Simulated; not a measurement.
**Equation of state of manganese, bcc**

Computed with DFT, PBEsol, plane waves (420 eV) with PAW, scalar-relativistic. The PAW files were generated under PBE, with cores re-solved for the functional.

The cell is scaled uniformly from the relaxed one, with fractional coordinates and shape fixed. Energies are extrapolated to zero smearing, pressures are those at the given smearing. Magnetic state: spin not included.

```tsv
V (Å³/atom)	E − E₀ (meV/atom)	P (GPa)
9.162	173.8	51.55
9.578	69.9	30.50
9.995	15.2	13.58
10.411	0.0	-0.04
10.828	16.7	-10.99
11.244	59.0	-19.78
11.660	121.8	-26.83
```

Q: Fit a third-order Birch-Murnaghan equation.

A: V₀ = 10.39 Å³/atom, B₀ = 308 GPa, B₀′ = 4.4.

Time and hardware: 7 timed runs behind this (PBEsol equation of state) needed 1.1 to 1.7 s of wall time each (median 1.3 s), on 2 threads of Intel Xeon Platinum 8259CL (Skylake/Cascade Lake). Shared hosts; development build.
